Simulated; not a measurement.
## Si, beta-Sn type: geometry optimisation

Method: DFT, LDA (PW92), plane waves (420 eV) with PAW, scalar-relativistic. The PAW files were generated under PBE, with cores re-solved for the functional.

k-point mesh 13×13×9, Fermi-Dirac smearing 0.1 eV, no spin polarisation. Cell and atoms relax.

Starting structure:

```yaml
crystal:
  lattice:
    - [-2.4350158441, 2.4350158441, 1.3295186509]
    - [2.4350158441, -2.4350158441, 1.3295186509]
    - [2.4350158441, 2.4350158441, -1.3295186509]
  atoms:
    - { symbol: Si, position: [0.0, 0.0, 0.0] }
    - { symbol: Si, position: [0.75, 0.25, 0.5] }
hamiltonian:
  xc: lda
  pseudopotentials:
    kind: paw
    paw:
      Si: "pseudopotentials/Si.paw"
basis:
  ecutwfc: 420
  fft_grid_basis: typed
kpoints:
  mp_grid: { grid: [13, 13, 9], shift: [0, 0, 0] }
magnetization:
  spin_polarized: false
scf:
  occupations: { method: fermi_dirac, width: 0.1 }
relax:
  max_steps: 60
  f_tol: 0.01
  cell: {}
```

Question: What cell does the relaxation end in?

Answer: I4_1/amd with a = 4.754 Å, c = 2.624 Å (c/a = 0.552); 14.82 Å³ per atom against 15.77 at the start (-6.0 %).

Question: How much energy does the relaxation gain?

Answer: 20.4 meV per atom.

The k-point mesh keeps fewer symmetry operations than the starting structure has, so the cell can leave it.

The run behind this (2 atoms in its input) took 8.8 s of wall time on 2 threads of Intel Xeon 6975P-C (Granite Rapids). Launch command: `dft run input.yaml --threads 2 --pin off --max-ram 5120MiB --backend cpu --events-out ev --progress --plain --runs-dir out`. The host was shared with other jobs. The program was a development build.
